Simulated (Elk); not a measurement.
# Eigenvalues along a path: a virtual crystal with nuclear charges 13.47

```
cell (Å)
  -1.5294 1.5294 1.5294
  1.5294 -1.5294 1.5294
  1.5294 1.5294 -1.5294
atom  nuclear charge  fractional position
  1  13.47  0.0000 0.0000 0.0000
```

This is a prototype cell at a chosen volume, and whether it is the ground state is a separate question.

Computed with Elk 11.2.3 (with local patches); functional PBEsol, scalar-relativistic. Settings: a Γ-centred 18×18×18 k mesh, Fermi–Dirac smearing of 0.054 eV, R·Kmax = 7.5, lmax = 8, sphere radii Z=13.47 2.38 bohr, no spin polarisation. Methods: all-electron APW+lo with Dirac cores.

Fractional nuclear charges stand for the mean of neighbouring elements (virtual-crystal approximation).

Elk's basis wasn't converged run by run.

Path points, in fractions of the reciprocal vectors: Γ (0.000, 0.000, 0.000), H (0.500, -0.500, 0.500), N (0.000, 0.000, 0.500), P (0.250, 0.250, 0.250). The distance column jumps between branches of the path. Levels in eV from the Fermi level; bands 1 to 6, counted from the lowest band of the run. The gap is zero.

```
# k(1/Å) point b1 b2 b3 b4 b5 b6
0.000 Γ -13.35 13.27 13.27 13.27 14.38 14.38
0.205 - -13.19 11.64 11.64 13.43 13.54 15.10
0.411 - -12.72 9.50 9.50 12.01 12.54 13.91
0.616 - -11.95 7.49 7.49 10.17 10.38 14.72
0.822 - -10.86 5.71 5.71 8.10 8.79 15.85
1.027 - -9.48 4.19 4.19 6.34 7.35 17.29
1.232 - -7.80 2.95 2.95 4.91 6.09 15.32
1.438 - -5.84 1.98 1.98 3.80 5.07 11.86
1.643 - -3.62 1.29 1.29 3.00 4.29 8.47
1.849 - -1.20 0.88 0.88 2.52 3.59 5.55
2.054 H 0.74 0.74 0.74 2.36 2.36 4.43
2.262 - -0.56 -0.27 0.88 2.92 3.97 5.29
2.469 - -2.15 -1.73 1.30 3.60 6.48 7.30
2.677 - -3.48 -3.04 2.01 4.45 9.33 9.74
2.884 - -4.52 -4.09 3.00 5.56 12.24 12.50
3.092 - -5.27 -4.86 4.28 6.93 12.37 13.65
3.299 - -5.72 -5.33 5.84 8.52 9.90 12.58
3.507 N -5.86 -5.48 7.46 7.98 9.77 11.28
3.714 - -7.69 -3.38 7.59 8.14 9.91 11.42
3.922 - -9.40 -0.83 7.97 8.59 10.31 11.83
4.129 - -10.81 1.99 8.60 9.34 10.97 12.49
4.337 - -11.92 5.03 9.49 10.35 11.86 13.37
4.544 - -12.71 8.22 10.64 11.55 12.91 14.41
4.752 - -13.19 11.32 12.04 12.71 13.92 15.27
4.959 Γ -13.35 13.27 13.27 13.27 14.38 14.38
5.168 - -13.19 11.61 12.00 12.00 14.79 14.79
5.378 - -12.70 9.46 9.59 9.59 15.41 15.41
5.587 - -11.89 7.07 7.07 7.32 16.19 16.19
5.796 - -10.77 4.74 4.74 5.28 17.14 17.14
6.005 - -9.33 2.67 2.67 3.41 18.23 18.23
6.215 - -7.59 0.90 0.90 1.74 19.51 19.51
6.424 - -5.56 -0.57 -0.57 0.32 20.93 20.93
6.633 - -3.29 -1.73 -1.73 -0.79 22.17 22.17
6.738 P -2.20 -2.20 -2.20 -1.09 22.38 22.38
6.843 - -2.60 -2.60 -1.95 -0.41 22.15 22.15
7.052 - -3.15 -3.15 -2.41 2.34 19.76 20.34
7.261 - -3.41 -3.41 -2.66 5.44 17.05 17.36
7.470 - -3.36 -3.36 -2.62 8.71 14.14 14.14
7.680 - -3.01 -3.01 -2.27 10.78 11.06 11.06
7.889 - -2.36 -2.36 -1.64 8.25 8.25 9.00
8.098 - -1.41 -1.41 -0.77 5.76 5.76 6.94
8.308 - -0.22 -0.22 0.20 3.63 3.63 5.22
8.517 H 0.74 0.74 0.74 2.36 2.36 4.43
10.296 P -2.20 -2.20 -2.20 -1.09 22.38 22.38
10.398 - -2.90 -2.54 -1.43 -0.68 22.01 22.34
10.604 - -4.07 -3.64 0.33 0.96 19.83 19.99
10.809 - -4.95 -4.53 2.38 2.92 16.88 16.98
11.015 - -5.54 -5.14 4.70 5.06 13.63 14.11
11.220 - -5.83 -5.45 7.04 7.19 10.63 11.74
11.323 N -5.86 -5.48 7.46 7.98 9.77 11.28
```

The Elk run behind this took 14 s of wall time on one thread of Arm Neoverse N1. The command was `OMP_NUM_THREADS=1 elk`. The host was shared with other jobs, which can slow a run.
